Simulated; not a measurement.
YAl₃N₄ as one 8-atom ordering (Pm) on the wurtzite lattice: a relaxation of cell and atoms (PBE). The start is a rough guess from atomic radii.

```yaml
crystal:
  lattice:
    - [5.2134218311, 0.0, 0.0]
    - [0.0, 3.1925424563, 0.0]
    - [0.0, 0.0, 5.5296457396]
  atoms:
    - { symbol: Al, position: [0.0, 0.0, 0.6666666667] }
    - { symbol: Al, position: [0.0, 0.5, 0.1666666667] }
    - { symbol: Al, position: [0.5, 0.5, 0.8333333333] }
    - { symbol: "Y", position: [0.5, 0.0, 0.3333333333] }
    - { symbol: "N", position: [0.625, 0.0, 0.6666666667] }
    - { symbol: "N", position: [0.625, 0.5, 0.1666666667] }
    - { symbol: "N", position: [0.125, 0.5, 0.8333333333] }
    - { symbol: "N", position: [0.125, 0.0, 0.3333333333] }
kpoints:
  mp_grid: { grid: [4, 8, 4] }
hamiltonian:
  xc: pbe
scf:
  occupations: { method: fermi_dirac, width: 0.02 }
relax:
  f_tol: 0.005
  cell: {}
output:
  write_density: true
  write_potential: true
  elf: true
  volumetric_format: npy
```

The trajectory has 10 recorded frames, each with positions in Å and forces in eV/Å. The last, and any step after a large change of cell, is solved on a basis re-selected at its cell; pressure is positive in compression.

Step 1: energy 0.0 meV/atom from step 1, largest force component 6.974 eV/Å, pressure +22.79 GPa
```xyz
8
Lattice="5.2134 0.0000 0.0000 0.0000 3.1925 0.0000 0.0000 0.0000 5.5296" Properties=species:S:1:pos:R:3:forces:R:3 pbc="T T T"
Al    0.0000    0.0000    3.6864   -0.1927    0.0000    0.3495
Al    0.0000    1.5963    0.9216   -0.5811    0.0000   -0.3323
Al    2.6067    1.5963    4.6080    0.7476    0.0000    0.4729
Y     2.6067    0.0000    1.8432    0.9268    0.0000   -0.6102
N     3.2584    0.0000    3.6864    1.9913    0.0000    6.1829
N     3.2584    1.5963    0.9216    4.0231    0.0000   -6.0496
N     0.6517    1.5963    4.6080    0.0594    0.0000   -0.1234
N     0.6517    0.0000    1.8432   -6.9744    0.0000    0.1102
```

Step 2: energy -310.6 meV/atom from step 1, largest force component 1.372 eV/Å, pressure +1.68 GPa
```xyz
8
Lattice="5.2747 0.0000 0.0060 0.0000 3.2772 0.0000 0.0064 0.0000 5.6856" Properties=species:S:1:pos:R:3:forces:R:3 pbc="T T T"
Al    0.0203    0.0000    3.8454   -0.5502    0.0000   -0.1370
Al    0.0109    1.6386    0.8930   -0.8886    0.0000    0.1597
Al    2.6616    1.6386    4.7342    0.7229    0.0000    0.5089
Y     2.6352    0.0000    1.9053    0.9834    0.0000   -0.1951
N     3.3509    0.0000    3.9438    0.2393    0.0000    1.1111
N     3.3825    1.6386    0.8011    0.5497    0.0000   -1.3720
N     0.6892    1.6386    4.7267    0.3156    0.0000   -0.0476
N     0.4618    0.0000    1.9078   -1.3722    0.0000   -0.0280
```

Step 3: energy -334.8 meV/atom from step 1, largest force component 0.648 eV/Å, pressure +0.26 GPa
```xyz
8
Lattice="5.2354 0.0000 0.0298 0.0000 3.2686 0.0000 0.0316 0.0000 5.7710" Properties=species:S:1:pos:R:3:forces:R:3 pbc="T T T"
Al    0.0255    0.0000    3.8980   -0.0772    0.0000    0.1213
Al   -0.0174    1.6343    0.8922    0.0319    0.0000    0.0052
Al    2.6891    1.6343    4.8353    0.0525    0.0000    0.0880
Y     2.6695    0.0000    1.9642    0.3217    0.0000   -0.2013
N     3.3465    0.0000    4.0621    0.1555    0.0000    0.1924
N     3.3620    1.6343    0.7717    0.0410    0.0000   -0.1076
N     0.7171    1.6343    4.8004    0.1224    0.0000   -0.0992
N     0.4225    0.0000    1.9346   -0.6479    0.0000    0.0009
```

Step 4: energy -338.0 meV/atom from step 1, largest force component 0.098 eV/Å, pressure -0.08 GPa
```xyz
8
Lattice="5.1958 0.0000 0.0377 0.0000 3.2784 0.0000 0.0399 0.0000 5.7983" Properties=species:S:1:pos:R:3:forces:R:3 pbc="T T T"
Al    0.0391    0.0000    3.9315   -0.0853    0.0000   -0.0797
Al   -0.0123    1.6392    0.8874    0.0291    0.0000    0.0977
Al    2.6843    1.6392    4.8621    0.0558    0.0000   -0.0145
Y     2.6760    0.0000    1.9753    0.0537    0.0000   -0.0216
N     3.3360    0.0000    4.1008   -0.0284    0.0000   -0.0003
N     3.3312    1.6392    0.7689   -0.0628    0.0000    0.0367
N     0.7320    1.6392    4.8119   -0.0297    0.0000    0.0726
N     0.3630    0.0000    1.9492    0.0675    0.0000   -0.0909
```

Step 5: energy -338.2 meV/atom from step 1, largest force component 0.023 eV/Å, pressure +0.09 GPa
```xyz
8
Lattice="5.1944 0.0000 0.0399 0.0000 3.2816 0.0000 0.0423 0.0000 5.7908" Properties=species:S:1:pos:R:3:forces:R:3 pbc="T T T"
Al    0.0365    0.0000    3.9224   -0.0052    0.0000    0.0140
Al   -0.0097    1.6408    0.8924    0.0076    0.0000   -0.0201
Al    2.6862    1.6408    4.8569   -0.0069    0.0000   -0.0015
Y     2.6799    0.0000    1.9715   -0.0123    0.0000    0.0073
N     3.3336    0.0000    4.0967   -0.0020    0.0000    0.0032
N     3.3298    1.6408    0.7718    0.0046    0.0000   -0.0036
N     0.7296    1.6408    4.8111    0.0060    0.0000   -0.0221
N     0.3694    0.0000    1.9401    0.0081    0.0000    0.0229
```

Step 6: energy -338.2 meV/atom from step 1, largest force component 0.003 eV/Å, pressure 0.00 GPa
```xyz
8
Lattice="5.1953 0.0000 0.0398 0.0000 3.2817 0.0000 0.0422 0.0000 5.7926" Properties=species:S:1:pos:R:3:forces:R:3 pbc="T T T"
Al    0.0357    0.0000    3.9240   -0.0020    0.0000    0.0017
Al   -0.0092    1.6408    0.8915    0.0006    0.0000   -0.0020
Al    2.6861    1.6408    4.8585    0.0011    0.0000    0.0024
Y     2.6801    0.0000    1.9728   -0.0009    0.0000   -0.0026
N     3.3337    0.0000    4.0983    0.0009    0.0000    0.0008
N     3.3307    1.6408    0.7719   -0.0001    0.0000   -0.0005
N     0.7298    1.6408    4.8109    0.0000    0.0000   -0.0002
N     0.3702    0.0000    1.9419    0.0003    0.0000    0.0003
```

Step 7: energy -341.7 meV/atom from step 1, largest force component 0.002 eV/Å, pressure +0.42 GPa
```xyz
8
Lattice="5.1953 0.0000 0.0398 0.0000 3.2817 0.0000 0.0422 0.0000 5.7926" Properties=species:S:1:pos:R:3:forces:R:3 pbc="T T T"
Al    0.0357    0.0000    3.9240   -0.0009    0.0000    0.0005
Al   -0.0092    1.6408    0.8915    0.0015    0.0000   -0.0019
Al    2.6861    1.6408    4.8585    0.0002    0.0000   -0.0002
Y     2.6801    0.0000    1.9728   -0.0002    0.0000   -0.0021
N     3.3337    0.0000    4.0983    0.0007    0.0000   -0.0003
N     3.3307    1.6408    0.7719    0.0000    0.0000    0.0025
N     0.7298    1.6408    4.8109   -0.0017    0.0000    0.0001
N     0.3702    0.0000    1.9419    0.0004    0.0000    0.0014
```

Step 8: energy -341.7 meV/atom from step 1, largest force component 0.006 eV/Å, pressure 0.00 GPa
```xyz
8
Lattice="5.1934 0.0000 0.0418 0.0000 3.2846 0.0000 0.0443 0.0000 5.8040" Properties=species:S:1:pos:R:3:forces:R:3 pbc="T T T"
Al    0.0376    0.0000    3.9318   -0.0040    0.0000    0.0042
Al   -0.0085    1.6423    0.8923    0.0029    0.0000   -0.0005
Al    2.6874    1.6423    4.8700   -0.0011    0.0000   -0.0015
Y     2.6822    0.0000    1.9786    0.0012    0.0000   -0.0029
N     3.3333    0.0000    4.1079   -0.0001    0.0000   -0.0060
N     3.3282    1.6423    0.7742    0.0004    0.0000    0.0061
N     0.7304    1.6423    4.8206    0.0010    0.0000   -0.0014
N     0.3705    0.0000    1.9453   -0.0003    0.0000    0.0022
```

Step 9: energy -341.7 meV/atom from step 1, largest force component 0.001 eV/Å, pressure 0.00 GPa
```xyz
8
Lattice="5.1930 0.0000 0.0412 0.0000 3.2848 0.0000 0.0437 0.0000 5.8043" Properties=species:S:1:pos:R:3:forces:R:3 pbc="T T T"
Al    0.0369    0.0000    3.9323   -0.0005    0.0000    0.0008
Al   -0.0083    1.6424    0.8926   -0.0001    0.0000    0.0001
Al    2.6865    1.6424    4.8696    0.0003    0.0000    0.0002
Y     2.6819    0.0000    1.9779    0.0009    0.0000   -0.0006
N     3.3322    0.0000    4.1072   -0.0002    0.0000   -0.0006
N     3.3280    1.6424    0.7738   -0.0004    0.0000   -0.0007
N     0.7297    1.6424    4.8209   -0.0002    0.0000    0.0005
N     0.3702    0.0000    1.9458    0.0001    0.0000    0.0004
```

Step 10: energy -341.8 meV/atom from step 1, largest force component 0.001 eV/Å, pressure 0.00 GPa
```xyz
8
Lattice="5.1930 0.0000 0.0412 0.0000 3.2848 0.0000 0.0437 0.0000 5.8043" Properties=species:S:1:pos:R:3:forces:R:3 pbc="T T T"
Al    0.0369    0.0000    3.9323   -0.0005    0.0000    0.0008
Al   -0.0083    1.6424    0.8926    0.0000    0.0000    0.0001
Al    2.6865    1.6424    4.8696    0.0003    0.0000    0.0002
Y     2.6819    0.0000    1.9779    0.0009    0.0000   -0.0006
N     3.3322    0.0000    4.1072   -0.0002    0.0000   -0.0007
N     3.3280    1.6424    0.7738   -0.0004    0.0000   -0.0006
N     0.7297    1.6424    4.8209   -0.0002    0.0000    0.0004
N     0.3702    0.0000    1.9458    0.0001    0.0000    0.0004
```

The walk took 8 steps and changed the volume by +7.6 %. The last SCF, on a fresh basis, lies 342 meV an atom below the first. Final cell: space group Pm (No. 6), monoclinic; a = 5.193 Å, b = 3.285 Å, c = 5.804 Å, β = 90.9° in the conventional setting, 12.38 Å³ an atom. Al is surrounded by 4 N at 1.90–2.01 Å; Al is surrounded by 4 N at 1.86–2.00 Å; Al is surrounded by 4 N at 1.84–1.96 Å; Y is surrounded by 4 N at 2.14–2.31 Å; N is surrounded by 3 Al at 1.90–1.92 Å and 1 Y at 2.23 Å; N is surrounded by 2 Al at 1.84–1.86 Å and 2 Y at 2.14 Å; N is surrounded by 4 Al at 1.96–2.00 Å; N is surrounded by 3 Al at 1.99–2.01 Å and 1 Y at 2.31 Å.

Run as `dft run input.yaml --threads 4 --pin off --max-ram 6451MiB --backend cpu --events-out ev --progress --plain --runs-dir out`. Wall time 35 s on 4 threads of Arm Neoverse V1, with other jobs on the host, load about 0.2 per core; peak host memory 0.46 GiB.

The calculation is spin-unpolarised, and the structure need not be a phase that has been made.
